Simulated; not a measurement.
The calculation used an electronic-structure code, DFT PBE, scalar-relativistic, plane waves, PAW. Cutoff 420 eV, Γ-centred meshes of about 0.25 Å⁻¹ or finer for metals and 0.3 Å⁻¹ for insulators (2π included), Gaussian smearing. No spin polarisation.

All energies are static (0 K, no zero-point motion).

Two forms of Sn4F3 were relaxed alike.

1.

```yaml
crystal:
  lattice:
    - [2.15056, 1.24163, 9.31793]
    - [-2.15056, 1.24163, 9.31793]
    - [0.00000, -2.48326, 9.31793]
  atoms:
    - { symbol: Sn, position: [0.28395, 0.28395, 0.28395] }
    - { symbol: Sn, position: [0.71605, 0.71605, 0.71605] }
    - { symbol: Sn, position: [0.13972, 0.13972, 0.13972] }
    - { symbol: Sn, position: [0.86028, 0.86028, 0.86028] }
    - { symbol: F, position: [0.00000, 0.00000, 0.00000] }
    - { symbol: F, position: [0.36769, 0.36769, 0.36769] }
    - { symbol: F, position: [0.63231, 0.63231, 0.63231] }
```

2.

```yaml
crystal:
  lattice:
    - [-1.53186, 4.50390, 6.11883]
    - [1.53186, -4.50390, 6.11883]
    - [1.53186, 4.50390, -6.11883]
  atoms:
    - { symbol: Sn, position: [0.71190, 0.00000, 0.71190] }
    - { symbol: Sn, position: [0.28810, 0.00000, 0.28810] }
    - { symbol: Sn, position: [0.81006, 0.31006, 0.50000] }
    - { symbol: Sn, position: [0.18994, 0.68994, 0.50000] }
    - { symbol: F, position: [0.00000, 0.50000, 0.50000] }
    - { symbol: F, position: [0.39188, 0.89188, 0.50000] }
    - { symbol: F, position: [0.60812, 0.10812, 0.50000] }
```

Problem. Which form is favoured at zero pressure, and by what margin per atom?

Solution. Cell 1 is lower, by 91 meV/atom. Cell 1 has space group R-3m (No. 166), 21.3 Å³/atom and no gap on its mesh; cell 2 has space group Immm (No. 71), 24.1 Å³/atom and no gap. Counting F atoms around Sn (those within 1.25 times the shortest such distance or 1.15 times the sum of covalent radii; the shortest distance is added where it is long for a bond; a slash parts the counts of unlike sites), cell 1 has Sn 4 from 3.9 Å/4+3 from 2.3 Å and cell 2 has Sn 2 from 2.3 Å. Both come from trial cells of a structure search, whose lowest cell (P4/nmm, 20.9 Å³/atom) lies 105 meV/atom below the lower of the two.

Weakly bound directions are ill-defined at this level, which has no dispersion term (R-3m, Immm), and this can change margins and order among such cells. In R-3m, Immm an odd number of electrons in the primitive cell allows no gap without spin; a larger cell or a magnetic state could open one. Cells relaxed within their symmetry can be saddle points. Some structure types and database cells were kept out of the candidates from the start, so a known form may be missing.

Time and hardware: 3 of the runs behind this (PBE cell relaxation; inputs of 7 to 14 atoms) took 3.5 to 7.3 min of wall time each, on one thread of Intel Xeon 6975P-C (Granite Rapids). Launch command: `dft run input.yaml --threads 1 --pin off --max-ram 2560MiB --backend cpu --events-out ev --progress --plain --runs-dir out`. The hosts were shared, so the times are rough. The program was a development build.
